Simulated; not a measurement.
The calculation used DFT PBE, scalar-relativistic, plane waves, PAW. Several structures of HfAl₃N₄ were relaxed, and the powder pattern of one of them was computed from 10° to 70° in 2θ (λ = 1.5406 Å; lines under 1 % are left out).

Cu Kα1 powder pattern (kinematic, no thermal factors).
```
2θ (°)  relative intensity
 19.62                  29
 27.60                  28
 29.34                  51
 29.61                  13
 34.09                 100
 39.43                  21
 39.84                  10
 40.72                  20
 40.92                  17
 44.41                  17
 49.15                  13
 50.07                  15
 50.42                   3
 56.98                  15
 57.30                  28
 57.97                   7
 58.44                  10
 60.87                   6
 61.47                   2
 64.46                   6
 65.38                  11
 65.53                   6
 65.82                   3
 68.09                  27
 68.67                  12
```

Question: Which structure gives it?
A.

```
Hf Al N
1.0
     3.01474    0.00000    0.00000
     0.00000    3.01474    0.00000
     0.00000    0.00000    8.46978
Hf Al N
1 3 4
Cartesian
  1.5074 1.5074 4.2349
  0.0000 0.0000 6.4842
  1.5074 1.5074 0.0000
  0.0000 0.0000 1.9856
  0.0000 0.0000 0.0000
  1.5074 1.5074 1.9642
  0.0000 0.0000 4.2349
  1.5074 1.5074 6.5055
```

B.

```
Hf Al N
1.0
     2.93799    0.00000    0.00000
    -1.46899    2.54437    0.00000
     0.00000    0.00000   10.43962
Hf Al N
1 3 4
Cartesian
  1.4690 0.8481 0.0000
  1.4690 0.8481 5.2198
  0.0000 1.6962 7.7564
  0.0000 1.6962 2.6833
  0.0000 0.0000 6.4883
  0.0000 0.0000 1.4518
  0.0000 0.0000 8.9878
  0.0000 0.0000 3.9513
```

C.

```
Hf Al N
1.0
     3.22957    0.00000    0.00000
     0.00000    3.22957    0.00000
     0.00000    0.00000    9.04312
Hf Al N
1 3 4
Direct
  0.00000 0.00000 0.50000
  0.00000 0.00000 0.00000
  0.50000 0.50000 0.23409
  0.50000 0.50000 0.76591
  0.50000 0.00000 0.11677
  0.00000 0.50000 0.35288
  0.50000 0.00000 0.64712
  0.00000 0.50000 0.88323
```

D.

```
Hf Al N
1.0
     4.27236    0.00000    0.00000
     0.00000    4.27236    0.00000
     0.00000    0.00000    4.27236
Hf Al N
1 3 4
Direct
  0.50000 0.50000 0.50000
  0.00000 0.00000 0.50000
  0.50000 0.00000 0.00000
  0.00000 0.50000 0.00000
  0.50000 0.50000 0.00000
  0.00000 0.50000 0.50000
  0.50000 0.00000 0.50000
  0.00000 0.00000 0.00000
```

Answer: C. Its strongest line, at 2θ = 34.09°, has d = λ/(2 sin θ) = 2.628 Å and is the (1 0 2) reflection of the conventional P-4m2 cell with a = 3.230 Å, c = 9.043 Å. The others have their strongest lines at 10.4° (A); 39.4° (B); 20.8° (D).

The cells needn't be stable.
